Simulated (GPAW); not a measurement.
Crystal: Te2Os.

```xyz
3
Lattice="0.0000 3.3555 3.3555 3.3555 0.0000 3.3555 3.3555 3.3555 0.0000" Properties=species:S:1:pos:R:3 pbc="T T T"
Os    0.0000    0.0000    0.0000
Te    1.6777    1.6777    1.6777
Te    5.0332    5.0332    5.0332
```

The cell comes from a database or a generator and needn't be the stable form of this composition.

Base run:

```yaml
Program: GPAW 26.7.0
Functional: r2SCAN
Potentials_or_basis: GPAW PAW data sets (gpaw-data 1.2.1)
Cutoff: 600 eV
Basis: pw
k_mesh: 7 × 7 × 7
Occupations: fermi-dirac, width 0.05 eV
Spin: no spin polarisation
```

Its results: pressure -9.7 GPa.

Task: The run is repeated on the same cell with these changes: functional from r2SCAN to PBE. What comes out?

Result: Pressure -8.5 GPa.

Caveats: the PAW data sets were made with another functional, which shifts forces and pressure a little (some runs).

Wall times with 3 atoms in the input: PBE band structure, 52 s; r2SCAN band structure, 2.6 min. They ran on one thread of Intel Xeon 6975P-C (Granite Rapids). This isn't a like-for-like benchmark. The hosts were shared with other jobs, which can slow a run.
